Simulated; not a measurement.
**Relaxing an invented Cd6Te structure**

Theory: DFT PBE, scalar-relativistic, plane waves, PAW. Cutoff 420 eV, Gaussian smearing, Γ-centred meshes. Cell and atoms relax first on a coarse mesh, the cell is then made exact in the group found at 0.06 to 0.08 Å, and last on a converged mesh; the steps can't lower the symmetry of their start. No spin polarisation.

Recipe of this trial structure of Cd6Te: random cell by space group and Wyckoff sites (P6/mmm, No. 191). The dimensions are guesses.

```cif
data_structure
_symmetry_space_group_name_H-M 'P6/mmm'
_symmetry_Int_Tables_number 191
_cell_length_a 6.2117
_cell_length_b 6.2117
_cell_length_c 5.6349
_cell_angle_alpha 90.000
_cell_angle_beta 90.000
_cell_angle_gamma 120.000
_cell_volume 188.29
loop_
_atom_site_label
_atom_site_type_symbol
_atom_site_symmetry_multiplicity
_atom_site_Wyckoff_symbol
_atom_site_fract_x
_atom_site_fract_y
_atom_site_fract_z
_atom_site_occupancy
Cd1 Cd 3 f 0.50000 0.00000 0.00000 1
Cd2 Cd 1 a 0.00000 0.00000 0.00000 1
Cd3 Cd 2 d 0.33333 0.66667 0.50000 1
Te1 Te 1 b 0.00000 0.00000 0.50000 1
```

The zero of energy is the elements' standard structures at the same level; no fitted shifts are applied.

Question: Where does the relaxation end?

Answer: The symmetry stays P6/mmm (No. 191). The volume per atom shrinks by 2.9 %, from 26.9 to 26.1 Å³. The shortest distance goes from 2.82 Å (Cd–Te) to 2.93 Å (Cd–Cd). The ratio c/a of the conventional cell changes by a factor of 1.15. Conventional cell: a = 5.864 Å, c = 6.141 Å. Cd on a site of symmetry mmm is surrounded by 6 Cd at 2.93 Å and 4 Cd at 3.51 Å; Cd on a site of symmetry 6/mmm is surrounded by 6 Cd at 2.93 Å and 2 Te at 3.07 Å; Cd on a site of symmetry -6m2 has 3 Te at 3.39 Å and 9 Cd at 3.39–3.51 Å; Te is surrounded by 2 Cd at 3.07 Å and 6 Cd at 3.39 Å.

Space group P6/mmm (No. 191). a = 5.864 Å, b = 5.864 Å, c = 6.141 Å, α = 90.00°, β = 90.00°, γ = 120.00°
```tsv
atom	site	symmetry	x	y	z
Cd	3f	mmm	0.5000	0.0000	0.0000
Cd	1a	6/mmm	0.0000	0.0000	0.0000
Cd	2d	-6m2	0.3333	0.6667	0.5000
Te	1b	6/mmm	0.0000	0.0000	0.5000
```

Question: Give its energy and gap.

Answer: The energy over the elements is +0.06 eV/atom. The gap on the 6×6×6 mesh of the 7-atom cell is 0 eV (a metal).

The separate elements lie lower, so it is unstable against them.

The last run used Gaussian smearing of 0.10 eV. These runs have no spin–orbit coupling, which can matter for Te. The reference form of Te is held partly by dispersion forces, which this level lacks. Symmetry constrained the relaxation, so the result can be a saddle point. Another cell of the same search, in P4/mmm, lies 86 meV/atom lower, so this cell isn't the stable form at this level.

Cost: 3 of the runs behind this (PBE cell relaxation; inputs of 7 atoms) needed 12 s to 3.3 min of wall time each, on one thread of Intel Xeon Platinum 8175M (Skylake/Cascade Lake). Launch command: `dft run input.yaml --threads 1 --pin off --max-ram 2560MiB --backend cpu --events-out ev --progress --plain --runs-dir out`. The hosts were shared with other jobs. The program was a development build.
